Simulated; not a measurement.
# An extra electron or hole in a frame of liquid Al2O3 from 2500 K (125 atoms), part 3 of 4

Does an extra electron or hole in a frame of liquid Al2O3 from 2500 K (125 atoms) stay spread out, or do the atoms trap it?

Kohn-Sham DFT, PBE, PAW (set soft_2), plane waves.

The cell: 50 Al and 75 O. The starting topology of bonds comes from the classical model. Only the Γ point is sampled, in a cell whose shortest periodic width is 11 Å. The liquid is relaxed first.

So far. Step 3 (Relaxation): The relaxation converged after 25 steps, 50.0 eV below its start, with a largest force component of 0.022 eV/Å. Step 5 (An extra electron, atoms held): An extra electron, atoms held: the energy stands 7.28 eV above that of the reference, with a moment of 0.76 μB.

### Step 6. An extra electron, atoms relaxed

The atoms now respond to the charge; the energy gained comes from screening by the atoms, from trapping if the charge localises, and from any strain left in the reference.

The input, input.yaml:

```yaml
crystal:
  lattice:
    - [11.4632, 0.0, 0.0]
    - [0.0, 11.4632, 0.0]
    - [0.0, 0.0, 11.4632]
  atoms:
    [... the 125 atom lines of step 4 ...]
total_charge: -1
kpoints:
  mp_grid: { grid: [1, 1, 1] }
hamiltonian:
  xc: pbe
scf:
  occupations: { method: fermi_dirac, width: 0.01 }
  lower_state_search: "off"
output:
  forces: true
magnetization:
  spin_polarized: true
  initial_magnetization: 1
relax:
  f_tol: 0.05
  max_steps: 90
```

Started as:

```sh
dft run input.yaml --threads 4 --pin off --max-ram 8192MiB --backend cpu --events-out ev --progress --plain --runs-dir out
```

Numbers of over 12 decimals in the logs are rounded to 6 here.

Log:

```text
[...]
Crystal: 125 atoms, lattice volume = 1506.321 Å³
Basis set: ecut = 420 eV, 29423 PW (Γ), exchange–correlation on 160×160×160 points (8 copies of the dense FFT grid, shifted against one another)
Bands: 426, of which v1, the nominal top of the filled ones, is band 301 counted from 1 (300 counted from 0)
Symmetry: 1 space group operations
[...]
k-points: 1
[...]
Starting moments: Σ|m| = 1 μB on 125 of 125 sites
[...]
SCF iter   1: F=—  HF=-69650.955472 eV  |F-HF|=—  |Δ(HF+E_count)|=         —  Δρ=5.86e-2 (↑5.80e-2 ↓5.86e-2)  dr2=2.24e2  dr2_m=2.36e-3  M=1.000 μB ∫|m|=1.002 μB  β_m=1.00  ethr=3.10e-3  ⟨swp⟩=6.0  Hψ=3652  notcnv=0  defer=66
[...]
SCF iter   2: F=—  HF=-69599.964882 eV  |F-HF|=—  |Δ(HF+E_count)|=         —  Δρ=2.57e-2 (↑2.56e-2 ↓2.57e-2)  dr2=4.84e1  dr2_m=3.30e-4  M=0.699 μB ∫|m|=0.734 μB  β_m=0.30  ethr=3.10e-3  ⟨swp⟩=2.0  Hψ=1594  notcnv=0  defer=238
[...]
SCF iter   8: F=—  HF=-69588.550929 eV  |F-HF|=—  |Δ(HF+E_count)|=   8.74e-3  Δρ=1.58e-4 (↑1.48e-4 ↓1.58e-4)  dr2=1.67e-3  dr2_m=1.95e-5  M=0.694 μB ∫|m|=0.729 μB  β_m=0.30  ethr=1.11e-6  ⟨swp⟩=2.0  Hψ=1186  notcnv=0  defer=236
[...]
SCF iter  12: F=-69588.552997 eV  HF=-69588.552997 eV  |F-HF|=2.38e-7  |Δ(HF+E_count)|=   5.87e-6  Δρ=6.26e-6 (↑6.26e-6 ↓6.26e-6)  dr2=1.87e-6  dr2_m=1.83e-7  M=0.755 μB ∫|m|=0.795 μB  ethr=5.18e-9  ⟨swp⟩=1.0  Hψ=2075  notcnv=0
SCF 1 converged in 12 iterations: F = -69588.552997 eV  dr2 = 1.87e-6
[...]
relax step   1: F+E_penalty+E_count = -69588.55299728 eV  Δ(F+E_penalty+E_count) = +0.000e0 eV  max|allowed force component| = 1.156e-1 eV/Å  Δτ_max = 0.0000 Å  (12 SCF iters, dr2 threshold 6.25e-5 eV, accepted)
[...]
relax step   2: F+E_penalty+E_count = -69588.56026483 eV  Δ(F+E_penalty+E_count) = -7.268e-3 eV  max|allowed force component| = 6.233e-2 eV/Å  Δτ_max = 0.0071 Å  (10 SCF iters, accepted)
[...]
relax step   3: F+E_penalty+E_count = -69588.56328358 eV  Δ(F+E_penalty+E_count) = -3.019e-3 eV  max|allowed force component| = 1.571e-2 eV/Å  Δτ_max = 0.0072 Å  (9 SCF iters, accepted)
SCF converged after 9 iterations
Magnetization: 0.7952 μB (300.8976 up, 300.1024 down)
Absolute magnetization: 0.8418 μB (∫|ρ↑−ρ↓|, with the PAW one-centre terms)
[...]
Per-site moments (μB) at R_I (Å): [(0.00124154, 0.746534), (0.00153771, 0.729197), (0.00138527, 0.728667), (0.000682351, 0.707926), (0.00161165, 0.740077), [...]
Free energy (F): -69588.563284 eV
[...]
Internal energy: -69588.556677 eV  (E = F + TS)
E sigma→0 (E₀):  -69588.559980 eV
Entropy (-TS):   -0.006606 eV (-0.053 meV/atom)
Fermi energy:    7.267417 eV
[...]
Σ components = -69588.563284   (vs F -69588.563284, Δ=0.00e0)
--- Forces (eV/Å), atoms counted from 1 ---
  atom   1  Al     0.00207115    -0.00504133     0.00010268
  atom   2  Al     0.00412273     0.00072372    -0.01013389
  atom   3  Al    -0.01102589    -0.00359866     0.00322509
  atom   4  Al    -0.00061985    -0.00453720    -0.00343275
[...]
atom 125  O      0.00208258    -0.00131647     0.00011955
  max |Σ_I F_I| component: 8.58e-5 eV/Å
--- Relaxed structure (3 steps of the walk, 3 accepted, 0 SCFs on fresh bases) ---
  F+E_penalty+E_count = -69588.56328358 eV   max|allowed force component| = 1.571e-2 eV/Å
  atoms:
    - { symbol: Al, position: [0.671466, 0.602427, 0.013563] }
    - { symbol: Al, position: [0.322015, 0.630897, 0.323301] }
    - { symbol: Al, position: [0.392412, 0.846608, 0.367308] }
    - { symbol: Al, position: [0.785947, 0.380514, 0.906651] }
[...]
- { symbol: O, position: [0.705828, 0.915433, 0.937898] }
```

Elapsed: 98 s, on 4 threads of Arm Neoverse V2, shared host; peak memory 3.3 GiB.

The relaxation converged after 3 steps, 0.0103 eV below its start, with a largest force component of 0.016 eV/Å.

An extra electron, atoms relaxed: the energy stands 7.27 eV above that of the reference, with a moment of 0.80 μB.

### Step 7. An extra electron, levels at the relaxed geometry

A single point at the new geometry gives levels and spin density.

The input, input.yaml:

```yaml
crystal:
  lattice:
    - [11.4632, 0.0, 0.0]
    - [0.0, 11.4632, 0.0]
    - [0.0, 0.0, 11.4632]
  atoms:
    - { symbol: Al, position: [0.67147, 0.60243, 0.01356] }
    - { symbol: Al, position: [0.32201, 0.6309, 0.3233] }
    - { symbol: Al, position: [0.39241, 0.84661, 0.36731] }
    - { symbol: Al, position: [0.78595, 0.38051, 0.90665] }
    - { symbol: Al, position: [0.15066, 0.53785, 0.07506] }
    - { symbol: Al, position: [0.73628, 0.40423, 0.33752] }
    [... 113 atom lines left out ...]
    - { symbol: O, position: [0.82085, 0.49634, 0.44554] }
    - { symbol: O, position: [0.29086, 0.52368, 0.99373] }
    - { symbol: O, position: [0.45742, 0.70873, 0.30544] }
    - { symbol: O, position: [0.45568, 0.27623, 0.02325] }
    - { symbol: O, position: [0.26386, 0.74335, 0.41547] }
    - { symbol: O, position: [0.70583, 0.91543, 0.9379] }
total_charge: -1
kpoints:
  mp_grid: { grid: [1, 1, 1] }
hamiltonian:
  xc: pbe
scf:
  occupations: { method: fermi_dirac, width: 0.01 }
  lower_state_search: "off"
output:
  forces: true
  stress: true
  populations: true
  dos:
    method: { smearing: { sigma: 0.15 } }
    de: 0.1
    projected: { site_lists: { Al: [Al], O: [O] } }
  eigenvalues: true
  write_density: true
  write_potential: true
  volumetric_format: npy
magnetization:
  spin_polarized: true
  initial_magnetization: 1
```

Log:

```text
[...]
Crystal: 125 atoms, lattice volume = 1506.321 Å³
Basis set: ecut = 420 eV, 29423 PW (Γ), exchange–correlation on 160×160×160 points (8 copies of the dense FFT grid, shifted against one another)
Bands: 426, of which v1, the nominal top of the filled ones, is band 301 counted from 1 (300 counted from 0)
Symmetry: 1 space group operations
[...]
k-points: 1
[...]
Starting moments: Σ|m| = 1 μB on 125 of 125 sites
[...]
SCF iter   1: F=—  HF=-69650.970328 eV  |F-HF|=—  |Δ(HF+E_count)|=         —  Δρ=5.86e-2 (↑5.80e-2 ↓5.86e-2)  dr2=2.24e2  dr2_m=2.39e-3  M=1.000 μB ∫|m|=1.002 μB  β_m=1.00  ethr=3.10e-3  ⟨swp⟩=6.0  Hψ=3652  notcnv=0  defer=68
[...]
SCF iter  17: F=-69588.563280 eV  HF=-69588.563280 eV  |F-HF|=7.42e-10  |Δ(HF+E_count)|=   6.78e-9  Δρ=1.60e-7 (↑1.60e-7 ↓1.47e-7)  dr2=5.85e-10  dr2_m=1.77e-10  M=0.795 μB ∫|m|=0.840 μB  ethr=1.06e-12  ⟨swp⟩=5.5  Hψ=4261  notcnv=0
SCF 1 converged in 17 iterations: F = -69588.563280 eV  dr2 = 5.85e-10
[...]
SCF converged after 17 iterations
Magnetization: 0.7953 μB (300.8977 up, 300.1023 down)
Absolute magnetization: 0.8419 μB (∫|ρ↑−ρ↓|, with the PAW one-centre terms)
[...]
Per-site moments (μB) at R_I (Å): [(0.00124185, 0.746533), (0.00153821, 0.729205), (0.00138586, 0.728668), (0.000682417, 0.707937), (0.00161171, 0.740069), [...]
Free energy (F): -69588.563280 eV
[...]
Internal energy: -69588.556676 eV  (E = F + TS)
E sigma→0 (E₀):  -69588.559978 eV
Entropy (-TS):   -0.006604 eV (-0.053 meV/atom)
Fermi energy:    7.267420 eV
[...]
--- Forces (eV/Å), atoms counted from 1 ---
  atom   1  Al     0.00162293    -0.00547867     0.00012030
  atom   2  Al     0.00437070    -0.00028964    -0.01036146
  atom   3  Al    -0.01087545    -0.00387032     0.00298199
  atom   4  Al    -0.00178999    -0.00368998    -0.00333461
  atom   5  Al    -0.00051995    -0.00623425     0.00378209
  atom   6  Al    -0.00299994     0.00327791     0.00756767
  atom   7  Al    -0.00764811     0.00456188    -0.00117169
  atom   8  Al     0.00552564     0.00271789    -0.00188928
  atom   9  Al    -0.00016888    -0.00420513    -0.00107406
  atom  10  Al     0.00788529     0.00200093    -0.00258689
  atom  11  Al    -0.00061007    -0.00371454     0.00404956
  atom  12  Al    -0.00434975    -0.00136392    -0.00910992
  atom  13  Al     0.00479671    -0.00033807    -0.00292976
  atom  14  Al    -0.01057622     0.00191859     0.00364163
[...]
atom 124  O      0.00169938     0.00521501     0.00196356
  atom 125  O      0.00212611    -0.00080388    -0.00059031
  max |Σ_I F_I| component: 8.49e-5 eV/Å
--- Stress (GPa, compression-positive) ---
       -5.179900       0.093237      -1.177159
        0.093227      -1.331214      -0.601561
       -1.177168      -0.601566      -4.166882
  P = ⅓ Tr σ = -3.5593 GPa (-35.593 kbar)
--- Band table (eV) ---
[...]
--- Löwdin populations: 125 sites ---
  site symbol       q [e]    m [muB]
     0     Al      1.6534     0.0099
     1     Al      1.6457     0.0143
     2     Al      1.6570     0.0109
[...]
124      O      6.8272     0.0021
  spilling = 0.008517 (of n_electrons = 601.000000)
```

The job ended after 78 s (4 threads; peak memory 3.4 GiB; 5.1 min of CPU time).

An extra electron, levels at the relaxed geometry: the energy stands 7.27 eV above that of the reference, with a moment of 0.80 μB.

The levels nearest the highest filled one (over half full), pooled over k-points and spins:

```
level less the highest filled one (eV)  occupation
                                 -2.66           1
                                 -2.17           1
                                 -2.16           1
                                     0       0.898
                                0.0434       0.102
                                  1.40           0
                                  1.47           0
                                  1.74           0
```

Spin density in the ac plane at fractional y = 0.346, with atoms of Al and O within 0.2 Å of it.

Values in units of 1e-3 e/Å³, 13 rows by 16 columns, each cell a mean:
```
 1.4  0.4  0.2  1.6  2.1  0.8  0.2  0.2  0.4  0.3  0.3  0.8  0.6  0.1  0.3  1.9
 3.0  1.2  0.8  2.0  1.2  0.4  0.1  0.7  0.9  0.1  2.2  0.4  0.3  0.1  0.2  1.8
 2.4  1.4  0.5  0.7  0.2  2.1  0.1  0.6  0.7  0.2  0.8  0.2  0.3  0.5  2.3  0.5
 0.5  0.2  0.1  0.4  0.8  0.4  0.1  0.1  0.1  0.7  0.6  0.7  0.8  0.1  0.2  0.2
 0.0  0.3  0.2  0.1  0.5  1.1  0.5  2.2  1.3  0.3  0.9  0.8  0.8  0.6  0.3  0.1
 0.0  0.6  0.2  1.6  3.0  1.0  1.5  0.6  0.3  0.4  0.7  0.7  0.6  0.4  0.2  0.0
 0.2  0.7  0.7  0.7  0.8  1.2  2.7  3.2  1.1  1.1  0.3  0.6  0.7  0.4  0.3  0.2
 0.3  0.4  0.8  0.6  0.9  1.7  3.5  5.0  1.5  2.9 -0.5  1.2  1.5  0.5  0.2  0.3
 0.6  0.4  0.0  0.4  0.3  0.9  1.1  1.5  0.8  0.1  0.4  1.3  0.7  0.7  0.3  0.5
 0.2  0.2 -0.1  0.1  0.2  0.2  1.2  1.2  0.0  0.1  0.1  0.2  0.0  1.6 -0.1  0.3
 0.2  0.2  0.3  0.7  1.3  1.0  0.1 -0.1  0.2  0.1  0.9  0.9  0.0  0.1  0.1  0.4
 0.6  0.4  0.6  1.1  1.3  1.0  0.4  0.2  0.2  0.5  0.2  0.2  0.3  0.1  0.2  0.6
 0.6  0.1  0.2  1.0  1.3  0.7  0.1 -0.1  0.3  0.9  0.9  0.9  0.4  0.5  0.3  0.8
```
Columns run along a (11.5 Å), rows up along c (11.5 Å). Atoms in or near the plane, at fractional coordinates: Al at (0.03, 0.28), O at (0.44, 0.24), O at (0.65, 0.86), O at (0.61, 0.43), O at (0.35, 0.81), O at (0.88, 0.79), O at (0.23, 0.55), O at (0.49, 0.65), O at (0.67, 0.18), O at (0.86, 0.28).

### Step 8. Neutral at the geometry of the electron

The neutral cell at the new geometry gives the energy of that geometry without the charge.

The input, input.yaml:

```yaml
crystal:
  lattice:
    - [11.4632, 0.0, 0.0]
    - [0.0, 11.4632, 0.0]
    - [0.0, 0.0, 11.4632]
  atoms:
    [... the 125 atom lines of step 7 ...]
kpoints:
  mp_grid: { grid: [1, 1, 1] }
hamiltonian:
  xc: pbe
scf:
  occupations: { method: gaussian, width: 0.05 }
output:
  forces: true
  stress: true
  populations: true
  dos:
    method: { smearing: { sigma: 0.15 } }
    de: 0.1
    projected: { site_lists: { Al: [Al], O: [O] } }
  eigenvalues: true
```

Log:

```text
[...]
Crystal: 125 atoms, lattice volume = 1506.321 Å³
Basis set: ecut = 420 eV, 29423 PW (Γ), exchange–correlation on 160×160×160 points (8 copies of the dense FFT grid, shifted against one another)
Bands: 425, of which v1, the nominal top of the filled ones, is band 300 counted from 1 (299 counted from 0)
Symmetry: 1 space group operations
[...]
k-points: 1
[...]
SCF iter   1: F=—  HF=-69595.822856 eV  |F-HF|=—  |Δ(HF+E_count)|=         —  Δρ=2.36e-3  dr2=9.68e-2  ethr=1.77e-3  ⟨swp⟩=6.0  Hψ=1890  notcnv=0  defer=49
[...]
SCF iter   9: F=-69595.825094 eV  HF=-69595.825094 eV  |F-HF|=1.13e-8  |Δ(HF+E_count)|=   3.71e-8  Δρ=1.56e-6  dr2=3.37e-8  ethr=1.67e-11  ⟨swp⟩=14.0  Hψ=2489  notcnv=0
SCF 1 converged in 9 iterations: F = -69595.825094 eV  dr2 = 3.37e-8
[...]
SCF converged after 9 iterations
Free energy (F): -69595.825094 eV
[...]
Internal energy: -69595.825094 eV  (E = F + TS)
E sigma→0 (E₀):  -69595.825094 eV
Fermi energy:    6.218393 eV
[...]
--- Forces (eV/Å), atoms counted from 1 ---
  atom   1  Al    -0.03688657    -0.00572996    -0.00492954
  atom   2  Al     0.02458716     0.08044812    -0.05246600
  atom   3  Al    -0.02644986     0.03031827    -0.02733300
  atom   4  Al    -0.04430231     0.03367814     0.03409268
  atom   5  Al     0.01397831     0.04104776     0.00264331
  atom   6  Al    -0.01058353     0.01156156    -0.03080118
  atom   7  Al    -0.02886854     0.01279603     0.00818583
  atom   8  Al     0.05016751     0.01579262     0.02041247
  atom   9  Al    -0.06590810     0.00235077    -0.03345006
  atom  10  Al    -0.04755701    -0.05485342     0.00372156
  atom  11  Al    -0.02380625    -0.04963516     0.00086867
  atom  12  Al    -0.08456032    -0.02114429    -0.04772238
  atom  13  Al    -0.00676536     0.00044341    -0.05197675
  atom  14  Al    -0.00949420    -0.04168783     0.03426086
[...]
atom 124  O     -0.06220062    -0.05925366     0.01311950
  atom 125  O      0.05992286     0.01099866    -0.03698068
  max |Σ_I F_I| component: 8.06e-5 eV/Å
--- Stress (GPa, compression-positive) ---
       -5.443795       0.105549      -1.209402
        0.105540      -1.479140      -0.652004
       -1.209410      -0.652009      -4.395797
  P = ⅓ Tr σ = -3.7729 GPa (-37.729 kbar)
--- Band table (eV) ---
[...]
--- Löwdin populations: 125 sites ---
  site symbol       q [e]
     0     Al      1.6397
     1     Al      1.6279
     2     Al      1.6420
[...]
124      O      6.8246
  spilling = 0.008470 (of n_electrons = 600.000000)
```

The job ended after 22 s (4 threads; peak memory 2 GiB).

Neutral at the geometry of the electron: the energy stands 0.00964 eV above that of the reference.

### Step 9. An extra hole, atoms held

The electron count changes by one with the atoms held: a vertical process, on a uniform background, with spin and a narrow Fermi–Dirac smearing. Its energy against the neutral cell hangs on the program's zero of potential.

Changes to input.yaml since step 8:

```diff
@@ -6,3 +6,4 @@
   atoms:
-    [... the 125 atom lines of step 7 ...]
+    [... the 125 atom lines of step 4 ...]
+total_charge: 1
 kpoints:
@@ -12,3 +13,4 @@
 scf:
-  occupations: { method: gaussian, width: 0.05 }
+  occupations: { method: fermi_dirac, width: 0.01 }
+  lower_state_search: "off"
 output:
@@ -22 +24,7 @@
   eigenvalues: true
+  write_density: true
+  write_potential: true
+  volumetric_format: npy
+magnetization:
+  spin_polarized: true
+  initial_magnetization: 1
```

Log:

```text
[...]
Crystal: 125 atoms, lattice volume = 1506.321 Å³
Basis set: ecut = 420 eV, 29423 PW (Γ), exchange–correlation on 160×160×160 points (8 copies of the dense FFT grid, shifted against one another)
Bands: 425, of which v1, the nominal top of the filled ones, is band 300 counted from 1 (299 counted from 0)
Symmetry: 1 space group operations
[...]
k-points: 1
[...]
Starting moments: Σ|m| = 1 μB on 125 of 125 sites
[...]
SCF iter   1: F=—  HF=-69669.301590 eV  |F-HF|=—  |Δ(HF+E_count)|=         —  Δρ=6.21e-2 (↑6.17e-2 ↓6.21e-2)  dr2=2.47e2  dr2_m=6.08e-1  M=1.000 μB ∫|m|=1.035 μB  β_m=1.00  ethr=3.10e-3  ⟨swp⟩=6.0  Hψ=3290  notcnv=0  defer=174
[...]
SCF iter   2: F=—  HF=-69612.765680 eV  |F-HF|=—  |Δ(HF+E_count)|=         —  Δρ=2.95e-2 (↑2.67e-2 ↓2.95e-2)  dr2=5.72e1  dr2_m=4.75e-1  M=0.178 μB ∫|m|=0.356 μB  β_m=0.30  ethr=3.10e-3  ⟨swp⟩=3.0  Hψ=1594  notcnv=0  defer=236
[...]
spin=Collinear: Kerker preconditioning applied to the charge; magnetization (m = ρ↑ − ρ↓) channel mixes plain (no charge-response kernel on spin).
SCF iter   3: F=—  HF=-69605.047352 eV  |F-HF|=—  |Δ(HF+E_count)|=    7.72e0  Δρ=1.97e-2 (↑1.92e-2 ↓1.97e-2)  dr2=2.53e1  dr2_m=9.07e-2  M=1.000 μB ∫|m|=1.072 μB  β_m=0.30  ethr=3.10e-3  ⟨swp⟩=2.0  Hψ=1022  notcnv=0  defer=236
SCF iter   4: F=—  HF=-69601.122377 eV  |F-HF|=—  |Δ(HF+E_count)|=    3.92e0  Δρ=1.72e-2 (↑1.24e-2 ↓1.72e-2)  dr2=1.26e1  dr2_m=4.20e-1  M=0.703 μB ∫|m|=0.860 μB  β_m=0.30  ethr=3.10e-3  ⟨swp⟩=2.0  Hψ=1080  notcnv=0  defer=236
[...]
SCF iter   8: F=—  HF=-69600.209090 eV  |F-HF|=—  |Δ(HF+E_count)|=   8.38e-3  Δρ=3.00e-3 (↑2.00e-3 ↓3.00e-3)  dr2=6.83e-1  dr2_m=2.11e-2  M=1.000 μB ∫|m|=1.084 μB  β_m=0.30  ethr=2.12e-4  ⟨swp⟩=2.0  Hψ=869  notcnv=0  defer=234
[...]
SCF iter  11: F=—  HF=-69600.244221 eV  |F-HF|=—  |Δ(HF+E_count)|=   7.21e-3  Δρ=2.41e-3 (↑1.07e-3 ↓2.41e-3)  dr2=3.59e-1  dr2_m=1.30e-2  M=0.972 μB ∫|m|=1.077 μB  β_m=0.19  ethr=9.96e-5  ⟨swp⟩=1.0  Hψ=797  notcnv=0  defer=234
[...]
SCF iter  27: F=—  HF=-69600.277169 eV  |F-HF|=—  |Δ(HF+E_count)|=   2.73e-8  Δρ=2.31e-6 (↑4.24e-7 ↓2.31e-6)  dr2=1.74e-7  dr2_m=1.66e-8  M=0.999 μB ∫|m|=1.105 μB  β_m=0.34  ethr=1.67e-11  ⟨swp⟩=21.0  Hψ=7030  notcnv=0
SCF iter  28: F=-69600.277169 eV  HF=-69600.277169 eV  |F-HF|=4.13e-9  |Δ(HF+E_count)|=   7.74e-9  Δρ=4.75e-7 (↑2.82e-7 ↓4.75e-7)  dr2=1.07e-8  dr2_m=5.49e-10  M=0.999 μB ∫|m|=1.105 μB  ethr=1.67e-11  ⟨swp⟩=5.0  Hψ=3736  notcnv=0
SCF 1 converged in 28 iterations: F = -69600.277169 eV  dr2 = 1.07e-8
[...]
SCF converged after 28 iterations
Magnetization: 0.9992 μB (299.9996 up, 299.0004 down)
Absolute magnetization: 1.1068 μB (∫|ρ↑−ρ↓|, with the PAW one-centre terms)
[...]
Per-site moments (μB) at R_I (Å): [(-3.7213917466793955e-5, 0.746721), (7.142047560248866e-6, 0.728688), (1.0688833335204048e-5, 0.728168), (2.717302782002019e-6, 0.707628), (-0.000117601, 0.739775), [...]
Free energy (F): -69600.277169 eV
[...]
Internal energy: -69600.269764 eV  (E = F + TS)
E sigma→0 (E₀):  -69600.273466 eV
Entropy (-TS):   -0.007405 eV (-0.059 meV/atom)
Fermi energy:    4.103981 eV
[...]
Σ components = -69600.277169   (vs F -69600.277169, Δ=0.00e0)
--- Forces (eV/Å), atoms counted from 1 ---
  atom   1  Al     0.09310211    -0.04666770     0.14548881
  atom   2  Al     0.06484346    -0.04728929    -0.05374306
  atom   3  Al     0.00916219     0.06505279    -0.21216584
  atom   4  Al     0.08924049    -0.04246539     0.01292356
[...]
atom 125  O     -0.08194412    -0.01102692    -0.10824417
  max |Σ_I F_I| component: 8.03e-5 eV/Å
--- Stress (GPa, compression-positive) ---
       -4.898934       0.027855      -1.119885
        0.027845      -0.873893      -0.626649
       -1.119893      -0.626654      -3.896445
  P = ⅓ Tr σ = -3.2231 GPa (-32.231 kbar)
--- Band table (eV) ---
[...]
--- Löwdin populations: 125 sites ---
  site symbol       q [e]    m [muB]
     0     Al      1.6342    -0.0003
     1     Al      1.6240    -0.0001
     2     Al      1.6424    -0.0002
[...]
124      O      6.8213     0.0022
  spilling = 0.008393 (of n_electrons = 599.000000)
```

Wall time 75 s (4 threads); peak memory 3.4 GiB.

An extra hole, atoms held: the energy stands 4.44 eV below that of the reference, with a moment of 1.00 μB.

The levels nearest the highest filled one (over half full), pooled over k-points and spins:

```
level less the highest filled one (eV)  occupation
                               -0.0578           1
                               -0.0559           1
                               -0.0239        0.99
                                     0       0.899
                                0.0426       0.112
                                  3.26           0
                                  3.27           0
                                  4.73           0
```

Spin density in the ac plane at fractional y = 0.346, with atoms of Al and O within 0.2 Å of it.

Ten even steps from '0' (0.000 e/Å³) to '9' (0.056 e/Å³), each cell a mean:
```
00000000000000000000000000000000
00000000000000000000000000000000
00000000000000000000000000000000
00000000000000000000000000000000
00000000000000000000000000000000
00000000000000000000000000000000
00000000000000000000000000000000
00000000000000000000000000000000
00000000000000000000000000000000
00000000000000000000000000000000
00000000000000000000000000000000
00000000000000000000000000000000
00000000000000000000000000000000
00000000000000000000000000000000
00000000000000000000000000000000
00000021000000000000000000000000
00000152000000000000000000011000
00000000000000000000000000295000
00000000000000000000000000131000
00000000000000000000013000000000
00000000000000000000000000000000
00000000000000000000000000000000
00000000000000000000000000000000
00000000000000000000000000000000
```
Columns run along a (11.5 Å), rows up along c (11.5 Å). Atoms in or near the plane, at fractional coordinates: Al at (0.03, 0.28), O at (0.44, 0.24), O at (0.65, 0.86), O at (0.61, 0.43), O at (0.35, 0.81), O at (0.88, 0.79), O at (0.23, 0.55), O at (0.49, 0.65), O at (0.67, 0.18), O at (0.86, 0.28).

[end of part 3 of 4]

[Logs are printed without paths, hosts, clocks, repeated set-up lines and the standing remarks that a program may print on its own settings, such as how far it seeks lower states.]

[Hosts, paths, dates, database ids (printed as entryN), source tags and the programs' standing remarks are cut or masked in the printed files.]
